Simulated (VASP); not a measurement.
# MgSe (F-43m) in VASP: a series of runs

The runs below take MgSe through density of states, with PBE.

All numbers are computed with VASP 6.6.1; they aren't measurements. Logs are shortened: lines on timing, memory, paths and dates and some standing lists are left out, and cuts for length are marked.

### Step 1. The crystal as given

The structure is cubic, space group F-43m (No. 216). Conventional cell: a = 5.992 Å, b = 5.992 Å, c = 5.992 Å, α = 90.00°, β = 90.00°, γ = 90.00°. Mg (site symmetry -43m) is surrounded by 4 Se at 2.59 Å. Around Se (site symmetry -43m) lie 4 Mg at 2.59 Å.

The cell was built by a generator and needn't be a form met in nature.

### Step 2. Density of states, PBE

The input, POSCAR:

```
MgSe                                    
1.0
    0.0000000000      2.9961695843      2.9961695843
    2.9961695843      0.0000000000      2.9961695843
    2.9961695843      2.9961695843      0.0000000000
  Mg              Se            
     1     1
Direct
     0.0000000000000000    0.0000000000000000    0.0000000000000000
     0.2500000000000000    0.2500000000000000    0.2500000000000000
```

The input, INCAR.step1:

```
SYSTEM = MgSe
  PREC = Accurate
  ENCUT = 520
  EDIFF = 1E-7
  ISMEAR = 0
  SIGMA = 0.03
  LREAL = .False.
  LASPH = .True.
  NELM = 60
  ALGO = Normal
  ISIF = 2
  LWAVE = .False.
  LCHARG = .True.
  GGA = PE
  NBANDS = 11
```

The input, KPOINTS.step1:

```
regular mesh
0
Gamma
  7 7 7
  0 0 0
```

The input, INCAR.step2:

```
SYSTEM = MgSe
  PREC = Accurate
  ENCUT = 520
  EDIFF = 1E-7
  ISMEAR = -5
  SIGMA = 0.03
  LREAL = .False.
  LASPH = .True.
  NELM = 60
  ALGO = Normal
  ISIF = 2
  LWAVE = .False.
  LCHARG = .False.
  GGA = PE
  LORBIT = 11
  NBANDS = 11
  NEDOS = 1001
  ICHARG = 11
```

The input, KPOINTS.step2:

```
regular mesh
0
Gamma
  11 11 11
  0 0 0
```

Potentials or basis: VASP PAW PBE potentials, release 64 (Mg, Se).

Started as:

```sh
$ cat potpaw_PBE.64/Mg/POTCAR potpaw_PBE.64/Se/POTCAR > POTCAR
$ cp INCAR.step1 INCAR
$ cp KPOINTS.step1 KPOINTS
$ mpirun -np 1 vasp_std > vasp.out
$ cp INCAR.step2 INCAR
$ cp KPOINTS.step2 KPOINTS
$ mpirun -np 1 vasp_std > vasp.out
```

OUTCAR:

```text
SYSTEM = MgSe
   PREC = Accurate
   ENCUT = 520
   EDIFF = 1E-7
   ISMEAR = -5
   LREAL = .False.
   LASPH = .True.
   NELM = 60
   ISIF = 2
   GGA = PE
   LORBIT = 11
   ICHARG = 11

 ion  position               nearest neighbor table
   1  0.000  0.000  0.000-   2 2.59   2 2.59   2 2.59   2 2.59
   2  0.250  0.250  0.250-   1 2.59   1 2.59   1 2.59   1 2.59

  LATTYP: Found a face centered cubic cell.
 ALAT       =     5.9923391686

  Lattice vectors:

 A1 = (   0.0000000000,   2.9961695843,   2.9961695843)
 A2 = (   2.9961695843,   0.0000000000,   2.9961695843)
 A3 = (   2.9961695843,   2.9961695843,   0.0000000000)

Analysis of symmetry for initial positions (statically):
=====================================================================
 Subroutine PRICEL returns:
 Original cell was already a primitive cell.

 Routine SETGRP: Setting up the symmetry group for a
 face centered cubic supercell.

 Subroutine GETGRP returns: Found 24 space group operations
 (whereof 24 operations were pure point group operations)
 out of a pool of 48 trial point group operations.

The static configuration has the point symmetry T_d .

Analysis of symmetry for dynamics (positions and initial velocities):
=====================================================================
 Subroutine PRICEL returns:
 Original cell was already a primitive cell.

 Routine SETGRP: Setting up the symmetry group for a
 face centered cubic supercell.

 Subroutine GETGRP returns: Found 24 space group operations
 (whereof 24 operations were pure point group operations)
 out of a pool of 48 trial point group operations.

The dynamic configuration has the point symmetry T_d .

 Subroutine INISYM returns: Found 24 space group operations
 (whereof 24 operations are pure point group operations),
 and found     1 'primitive' translations

----------------------------------------------------------------------------------------

                                     Primitive cell

  volume of cell :      53.7934

  direct lattice vectors                    reciprocal lattice vectors
     0.000000000  2.996169584  2.996169584    -0.166879740  0.166879740  0.166879740
     2.996169584  0.000000000  2.996169584     0.166879740 -0.166879740  0.166879740
     2.996169584  2.996169584  0.000000000     0.166879740  0.166879740 -0.166879740

  length of vectors
     4.237223661  4.237223661  4.237223661     0.289044188  0.289044188  0.289044188

  position of ions in fractional coordinates (direct lattice)
     0.000000000  0.000000000  0.000000000
     0.250000000  0.250000000  0.250000000

  ion indices of the primitive-cell ions
   primitive index   ion index
                 1           1
                 2           2

----------------------------------------------------------------------------------------

 KPOINTS: regular mesh

Automatic generation of k-mesh.
 Grid dimensions read from file:
 generate k-points for:   11   11   11

 Generating k-lattice:

  Cartesian coordinates                     Fractional coordinates (reciprocal lattice)
    -0.015170885  0.015170885  0.015170885     0.090909091  0.000000000  0.000000000
     0.015170885 -0.015170885  0.015170885     0.000000000  0.090909091  0.000000000
     0.015170885  0.015170885 -0.015170885     0.000000000  0.000000000  0.090909091

  Length of vectors
     0.026276744  0.026276744  0.026276744

  Shift w.r.t. Gamma in fractional coordinates (k-lattice)
     0.000000000  0.000000000  0.000000000

 TETIRR: Found    201 inequivalent tetrahedra from     7986

 Subroutine IBZKPT returns following result:
 ===========================================

 Found     56 irreducible k-points:

 Following reciprocal coordinates:
            Coordinates               Weight
  0.000000  0.000000  0.000000      1.000000
  0.090909  0.000000  0.000000      8.000000
  0.181818  0.000000  0.000000      8.000000
  0.272727  0.000000  0.000000      8.000000
  0.363636  0.000000  0.000000      8.000000
  0.454545  0.000000  0.000000      8.000000
[... 16 lines left out ...]
 -0.272727  0.181818  0.000000     24.000000
 -0.181818  0.181818  0.000000     12.000000
 [... further k-points ...]
   k-points           NKPTS =     56   k-points in BZ     NKDIM =     56   number of bands    NBANDS=     11
   number of dos      NEDOS =   1001   number of ions     NIONS =      2
   total plane-waves  NPLWV =  32768
   dimension x,y,z NGX =    32 NGY =   32 NGZ =   32
   dimension x,y,z NGXF=    64 NGYF=   64 NGZF=   64
   ions per type =               1   1
   NGX,Y,Z   is equivalent  to a cutoff of  12.56, 12.56, 12.56 a.u.
   NGXF,Y,Z  is equivalent  to a cutoff of  25.11, 25.11, 25.11 a.u.
 SYSTEM =  MgSe
   PREC   = accura    normal or accurate (medium, high low for compatibility)
   ISTART =      0    job   : 0-new  1-cont  2-samecut
   ICHARG =     11    charge: 1-file 2-atom 10-const
   ISPIN  =      1    spin polarized calculation?
   LNONCOLLINEAR =      F non collinear calculations
   LSORBIT =      F    spin-orbit coupling
   LASPH  =      T    aspherical Exc in radial PAW
   ENCUT  =  520.0 eV  38.22 Ry    6.18 a.u.   7.88  7.88  7.88*2*pi/ulx,y,z
   NELM   =     60;   NELMIN=  2; NELMDL=  0     # of ELM steps
   EDIFF  = 0.1E-06   stopping-criterion for ELM
   LREAL  =      F    real-space projection
   EDIFFG = 0.1E-05   stopping-criterion for IOM
   NSW    =      0    number of steps for IOM
   IBRION =     -1    ionic relax: 0-MD 1-quasi-New 2-CG
   NFREE  =      0    steps in history (QN), initial steepest desc. (CG)
   ISIF   =      2    stress and relaxation
   ISYM   =      2    0-nonsym 1-usesym 2-fastsym
   POTIM  = 0.5000    time-step for ionic-motion
   TEBEG  =    0.0;   TEEND  =   0.0 temperature during run
   PSTRESS=    0.0 pullay stress
   NELECT =       8.0000    total number of electrons
   NUPDOWN=      -1.0000    fix difference up-down
   EMIN   =  10.00;   EMAX   =-10.00  energy-range for DOS
   EFERMI =   0.00;   METHOD = LEGACY
   ISMEAR =    -5;   SIGMA  =   0.03  broadening in eV -4-tet -1-fermi 0-gaus
   EFERMI_NEDOS =   21; number of points for ismear=-14 and -15
   IALGO  =     38    algorithm
   IMIX   =      4    mixing-type and parameters
     AMIX     =   0.40;   BMIX     =  1.00
     AMIX_MAG =   1.60;   BMIX_MAG =  1.00
  volume/ion in A,a.u.               =      26.90       181.51
  Fermi-wavevector in a.u.,A,eV,Ry     =   0.867351  1.639057 10.235643  0.752299
  Thomas-Fermi vector in A             =   1.985873
   LORBIT       =     11    0 simple, 1 ext, 2 COOP (PROOUT), +10 PAW based schemes
   GGA     = PE    functional components
   LHFCALC =     F    Hartree Fock is set to
   AEXX    =    0.0000 exact exchange contribution
   IVDW    =     0    specifies the selected vdW correction
   LEPSILON=     F    determine dielectric tensor
   LRPA    =     F    only Hartree local field effects (RPA)
 non-spin polarized calculation
 Fermi weights with tetrahedron method with Bloechl corrections
  energy-cutoff  :      520.00
  volume of cell :       53.79
 maximum number of plane-waves:      1462

 number of electron       8.0000000 magnetization

 Free energy of the ion-electron system (eV)
  ---------------------------------------------------
  ext. energy  EPLUGINS =         0.00000000
  ---------------------------------------------------
  free energy    TOTEN  =        -7.51950001 eV

  energy without entropy =       -7.51950001  energy(sigma->0) =       -7.51950001

 E-fermi :   0.5421     XC(G=0):  -8.0964

 val. band max:        0.5376328016   @ k =   0.0000   0.0000   0.0000
 cond. band min:       3.0788343416   @ k =   0.0000   0.0000   0.0000
 fundamental gap:      2.5412015400
 Fermi energy:         0.5421050195

 k-point     1 :       0.0000    0.0000    0.0000
  band No.  band energies     occupation
      1     -10.9930      2.00000
      2       0.5376      2.00000
      3       0.5376      2.00000
      4       0.5376      2.00000
      5       3.0788      0.00000
      6       7.5927      0.00000
      7       7.5927      0.00000
      8       7.5927      0.00000
      9      10.7674      0.00000
     10      10.7674      0.00000
     11      12.0475      0.00000

 k-point     2 :       0.0909    0.0000    0.0000
  band No.  band energies     occupation
      1     -10.9557      2.00000
      2       0.0852      2.00000
      3       0.5055      2.00000
      4       0.5055      2.00000
      5       3.5239      0.00000
      6       7.4793      0.00000
      7       7.6921      0.00000
      8       7.6921      0.00000
      9      10.4189      0.00000
     10      10.4189      0.00000
     11      12.2687      0.00000

 k-point     3 :       0.1818    0.0000    0.0000
  band No.  band energies     occupation
      1     -10.8525      2.00000
      2      -0.7637      2.00000
      3       0.4230      2.00000
      4       0.4230      2.00000
      5       4.2620      0.00000
      6       7.3987      0.00000
      7       7.8632      0.00000
      8       7.8632      0.00000
      9      10.0663      0.00000
     10      10.0663      0.00000
     11      11.7274      0.00000
[... 267 lines left out ...]
 k-point    23 :      -0.2727    0.1818    0.0000
  band No.  band energies     occupation
      1     -10.5312      2.00000
      2      -1.9340      2.00000
      3      -0.5929      2.00000
      4       0.2383      2.00000
      5       5.7682      0.00000
      6       6.8613      0.00000
      7       7.8537      0.00000
      8       8.1738      0.00000
      9       9.7438      0.00000
     10      12.4515      0.00000
     11      13.2748      0.00000

 k-point    24 :      -0.1818    0.1818    0.0000
  band No.  band energies     occupation
      1     -10.6612      2.00000
      2      -1.5109      2.00000
      3      -0.3087      2.00000
      4       0.3723      2.00000
      5       5.4253      0.00000
      6       7.0325      0.00000
      7       7.6603      0.00000
      8       8.1551      0.00000
      9       9.2096      0.00000
     10      11.5980      0.00000
     11      13.3880      0.00000

 [... further k-points ...]

------------------------ aborting loop because EDIFF is reached ----------------------------------------

  FORCE on cell =-STRESS in cart. coord.  units (eV):
  Direction    XX          YY          ZZ          XY          YZ          ZX
  --------------------------------------------------------------------------------------
  -------------------------------------------------------------------------------------
  Total        0.0005009      0.0005009      0.0005009      0.0000000     -0.0000000     -0.0000000
  in kB        0.0149190      0.0149190      0.0149190      0.0000000     -0.0000000     -0.0000000
  external PRESSURE =       0.0149190 kB  Pullay stress =       0.0000000 kB

 VOLUME and BASIS-vectors are now :
 -----------------------------------------------------------------------------
  energy-cutoff  :      520.00
  volume of cell :       53.79
      direct lattice vectors                 reciprocal lattice vectors
     0.000000000  2.996169584  2.996169584    -0.166879740  0.166879740  0.166879740
     2.996169584  0.000000000  2.996169584     0.166879740 -0.166879740  0.166879740
     2.996169584  2.996169584  0.000000000     0.166879740  0.166879740 -0.166879740

 POSITION                                       TOTAL-FORCE (eV/Angst)
 -----------------------------------------------------------------------------------
      0.00000      0.00000      0.00000        -0.000000      0.000000      0.000000
      1.49808      1.49808      1.49808         0.000000     -0.000000     -0.000000
 -----------------------------------------------------------------------------------
    total drift:                               -0.000000     -0.000000     -0.000000

  FREE ENERGIE OF THE ION-ELECTRON SYSTEM (eV)
  ---------------------------------------------------
  free  energy   TOTEN  =        -7.5195000066 eV

  energy  without entropy=       -7.5195000066  energy(sigma->0) =       -7.51950001

 total charge

# of ion       s       p       d       tot
------------------------------------------
    1        0.166   0.132   0.030   0.329
    2        1.428   2.497   0.008   3.933
--------------------------------------------------
tot          1.594   2.629   0.038   4.262
```

Wall time 16 s (1 thread of AMD EPYC 9R45 (Zen 5), shared host); peak memory 0.16 GiB.

Results:

```
Valence electrons inside the program's atomic spheres : Mg 0.33; Se 3.93
```

Levels at points of the mesh, in eV from the valence-band top:
```tsv
k point	band 2	band 3	band 4	band 5	band 6	band 7
(0.00, 0.00, 0.00)	0.00	0.00	0.00	2.54	7.06	7.06
```

States per cell in windows of 1 eV (zero at the valence-band top; states under -8 eV left out):
```csv
from (eV),total,Se2_p,Mg1_s,Mg1_p,Se2_d,Se2_s,Mg1_d
-8.0,0.00,0.00,0.00,0.00,0.00,0.00,0.00
-7.0,0.00,0.00,0.00,0.00,0.00,0.00,0.00
-6.0,0.00,0.00,0.00,0.00,0.00,0.00,0.00
-5.0,0.00,0.00,0.00,0.00,0.00,0.00,0.00
-4.0,0.03,0.01,0.00,0.00,0.00,0.00,0.00
-3.0,1.73,0.56,0.12,0.01,0.00,0.02,0.00
-2.0,1.65,0.67,0.02,0.04,0.00,0.01,0.01
-1.0,2.59,1.25,0.01,0.06,0.00,0.00,0.02
0.0,0.00,0.00,0.00,0.00,0.00,0.00,0.00
1.0,0.00,0.00,0.00,0.00,0.00,0.00,0.00
2.0,0.01,0.00,0.00,0.00,0.00,0.00,0.00
3.0,0.16,0.01,0.01,0.01,0.00,0.01,0.00
4.0,1.29,0.09,0.08,0.05,0.04,0.08,0.01
5.0,0.99,0.08,0.10,0.02,0.05,0.02,0.01
6.0,1.57,0.16,0.11,0.07,0.09,0.02,0.02
7.0,2.20,0.18,0.05,0.17,0.17,0.02,0.03
```

### Step 3. Density of states, PBE

This run uses another cell than the first one, of 20.84 Å³/atom, 0.775 times its volume.

The input, POSCAR:

```
MgSe                                    
1.0
    0.0000000000      2.7519322251      2.7519322251
    2.7519322251      0.0000000000      2.7519322251
    2.7519322251      2.7519322251      0.0000000000
  Mg              Se            
     1     1
Direct
     0.5000000000000000    0.5000000000000000    0.5000000000000000
     0.0000000000000000    0.0000000000000000    0.0000000000000000
```

INCAR.step1 is that of step 2.

The input, KPOINTS.step1:

```
regular mesh
0
Gamma
  8 8 8
  0 0 0
```

INCAR.step2 is that of step 2.

The input, KPOINTS.step2:

```
regular mesh
0
Gamma
  12 12 12
  0 0 0
```

Potentials or basis: VASP PAW PBE potentials, release 64 (Mg, Se).

Started as:

```sh
$ cat potpaw_PBE.64/Mg/POTCAR potpaw_PBE.64/Se/POTCAR > POTCAR
$ cp INCAR.step1 INCAR
$ cp KPOINTS.step1 KPOINTS
$ mpirun -np 1 vasp_std > vasp.out
$ cp INCAR.step2 INCAR
$ cp KPOINTS.step2 KPOINTS
$ mpirun -np 1 vasp_std > vasp.out
```

OUTCAR:

```text
SYSTEM = MgSe
   PREC = Accurate
   ENCUT = 520
   EDIFF = 1E-7
   ISMEAR = -5
   LREAL = .False.
   LASPH = .True.
   NELM = 60
   ISIF = 2
   GGA = PE
   LORBIT = 11
   ICHARG = 11

 ion  position               nearest neighbor table
   1  0.500  0.500  0.500-   2 2.75   2 2.75   2 2.75   2 2.75   2 2.75   2 2.75
   2  0.000  0.000  0.000-   1 2.75   1 2.75   1 2.75   1 2.75   1 2.75   1 2.75

  LATTYP: Found a face centered cubic cell.
 ALAT       =     5.5038644502

  Lattice vectors:

 A1 = (   0.0000000000,   2.7519322251,   2.7519322251)
 A2 = (   2.7519322251,   0.0000000000,   2.7519322251)
[... 529 lines left out ...]
  -------------------------------------------------------------------------------------
  Total        0.0006614      0.0006614      0.0006614     -0.0000000     -0.0000000      0.0000000
  in kB        0.0254241      0.0254241      0.0254241     -0.0000000     -0.0000000      0.0000000
  external PRESSURE =       0.0254241 kB  Pullay stress =       0.0000000 kB

 VOLUME and BASIS-vectors are now :
 -----------------------------------------------------------------------------
  energy-cutoff  :      520.00
  volume of cell :       41.68
      direct lattice vectors                 reciprocal lattice vectors
     0.000000000  2.751932225  2.751932225    -0.181690521  0.181690521  0.181690521
     2.751932225  0.000000000  2.751932225     0.181690521 -0.181690521  0.181690521
     2.751932225  2.751932225  0.000000000     0.181690521  0.181690521 -0.181690521

 POSITION                                       TOTAL-FORCE (eV/Angst)
 -----------------------------------------------------------------------------------
      2.75193      2.75193      2.75193         0.000000      0.000000      0.000000
      0.00000      0.00000      0.00000         0.000000      0.000000     -0.000000
 -----------------------------------------------------------------------------------
    total drift:                               -0.000000      0.000000      0.000000

  FREE ENERGIE OF THE ION-ELECTRON SYSTEM (eV)
  ---------------------------------------------------
  free  energy   TOTEN  =        -7.4909384767 eV

  energy  without entropy=       -7.4909384767  energy(sigma->0) =       -7.49093848

 total charge

# of ion       s       p       d       tot
------------------------------------------
    1        0.140   0.116   0.032   0.288
    2        1.435   2.490   0.011   3.936
--------------------------------------------------
tot          1.575   2.606   0.043   4.223
```

OSZICAR.step1:

```text
N       E                     dE             d eps       ncg     rms          rms(c)
DAV:   1     0.155833152968E+02    0.15583E+02   -0.31126E+03   638   0.583E+02
DAV:   2    -0.673551245196E+01   -0.22319E+02   -0.21452E+02   817   0.884E+01
DAV:   3    -0.779801263669E+01   -0.10625E+01   -0.10609E+01   810   0.177E+01
DAV:   4    -0.780190841287E+01   -0.38958E-02   -0.38956E-02   721   0.133E+00
DAV:   5    -0.780193011325E+01   -0.21700E-04   -0.21701E-04   780   0.102E-01    0.294E+00
DAV:   6    -0.753449672938E+01    0.26743E+00   -0.47826E-01   689   0.255E+00    0.184E+00
DAV:   7    -0.749110570743E+01    0.43391E-01   -0.21039E-01   731   0.183E+00    0.933E-01
DAV:   8    -0.749052687609E+01    0.57883E-03   -0.10367E-02   698   0.537E-01    0.254E-01
DAV:   9    -0.749041894886E+01    0.10793E-03   -0.31603E-04   710   0.930E-02    0.122E-01
DAV:  10    -0.749042959828E+01   -0.10649E-04   -0.15097E-04   725   0.520E-02    0.241E-02
DAV:  11    -0.749042632985E+01    0.32684E-05   -0.19960E-05   722   0.179E-02    0.613E-03
DAV:  12    -0.749042655034E+01   -0.22049E-06   -0.73531E-07   759   0.489E-03    0.138E-03
DAV:  13    -0.749042652512E+01    0.25219E-07   -0.57685E-09   358   0.505E-04
   1 F= -.74904265E+01 E0= -.74904265E+01  d E =-.110416E-18
```

Run time: 18 s. Hardware: 1 thread of AMD EPYC 9R45 (Zen 5), shared host; peak memory 0.15 GiB.

What came out:

```yaml
Valence_electrons_inside_the_program's_atomic_spheres: Mg 0.29; Se 3.94
```

States per cell in windows of 1 eV (zero at the valence-band top; states under -8 eV left out):
```tsv
from (eV)	total	Se2_p	Mg1_p	Mg1_s	Se2_d	Se2_s	Mg1_d
-8.0	0.00	0.00	0.00	0.00	0.00	0.00	0.00
-7.0	0.00	0.00	0.00	0.00	0.00	0.00	0.00
-6.0	0.00	0.00	0.00	0.00	0.00	0.00	0.00
-5.0	0.52	0.16	0.00	0.03	0.00	0.00	0.00
-4.0	1.32	0.42	0.02	0.06	0.00	0.03	0.00
-3.0	1.02	0.39	0.03	0.02	0.00	0.01	0.00
-2.0	1.78	0.80	0.04	0.02	0.00	0.01	0.01
-1.0	1.36	0.72	0.02	0.00	0.00	0.00	0.01
0.0	0.00	0.00	0.00	0.00	0.00	0.00	0.00
1.0	0.01	0.00	0.00	0.00	0.00	0.00	0.00
2.0	0.18	0.01	0.00	0.04	0.01	0.01	0.00
3.0	0.54	0.04	0.02	0.09	0.03	0.02	0.00
4.0	1.35	0.11	0.06	0.13	0.08	0.08	0.01
5.0	1.09	0.09	0.06	0.04	0.08	0.02	0.02
6.0	1.49	0.12	0.13	0.03	0.13	0.03	0.03
7.0	1.40	0.15	0.12	0.02	0.13	0.02	0.03
```

(Continued in part 2 of 2.)
